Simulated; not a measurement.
# LaMg₂Pd, a cell with some sites substituted

```xyz
8
Lattice="4.3345 0.0533 -0.0083 2.1022 -5.2253 -0.0611 0.0163 -0.0925 -8.7325" Properties=species:S:1:pos:R:3 pbc="T T T"
La    2.1460   -0.6512   -6.5049
La    4.2563   -4.5772   -2.3714
Pd    4.3594   -2.9567   -6.6176
Pd    2.1341   -2.3950   -2.0776
Mg    1.9679   -3.8484   -8.2433
Mg    4.2306   -1.7206   -3.9651
Mg    4.3920   -1.6052   -0.4604
Mg    2.0762   -3.6353   -4.9455
```

The numbers come from plane-wave PAW DFT: PBE, no spin polarisation, 420 eV, 5×4×2 (shifted by 0.5, 0, 0 steps) k points, fermi-dirac occupations (width 0.1 eV). Nothing was relaxed.

(1) Give the Bader charges.

(2) Describe some of the short contacts.

(3) Metal or insulator?

(4) Is the cell too large or too small?

(5) Where is the largest force?

Origin: a cell with some sites substituted, so it need not be a known compound. Caveats: the k mesh is coarse if the cell is a metal; f levels without a U or exact exchange are poorly placed.

## Answers

(1) Bader charges in e: La +1.02 to +1.06, Mg +0.79 to +0.95, Pd -2.79 to -2.63. In the mean La gives up most and Pd takes most.

(2) Pd–Mg at 2.67 Å: least valence density 0.19 e/Å³ and ELF 0.11 there. La–Pd at 2.92 Å: least valence density 0.27 e/Å³ and ELF 0.18 there. Mg–Mg at 2.98 Å: least valence density 0.11 e/Å³ and ELF 0.42 there. Both are smooth PAW fields, read partly inside the augmentation spheres.

(3) It is a metal, with about 4.6 states/eV a cell as the mean within 0.25 eV of the Fermi level.

(4) The pressure is -1.0 GPa (compression positive), so with the atoms held at these fractions the cell would first shrink. The principal stresses -2.7, -1.2, 0.9 GPa differ, so its shape would change too.

(5) The largest is on Mg5: 0.79 eV/Å, components (0.66, 0.25, -0.36). It makes 142° with the line to a nearest neighbour, Pd3 at 2.67 Å, pointing away from it.

Timing: the run behind this (8 atoms in its input) took 58 s on 2 threads (processor not recorded). The program was a development build.
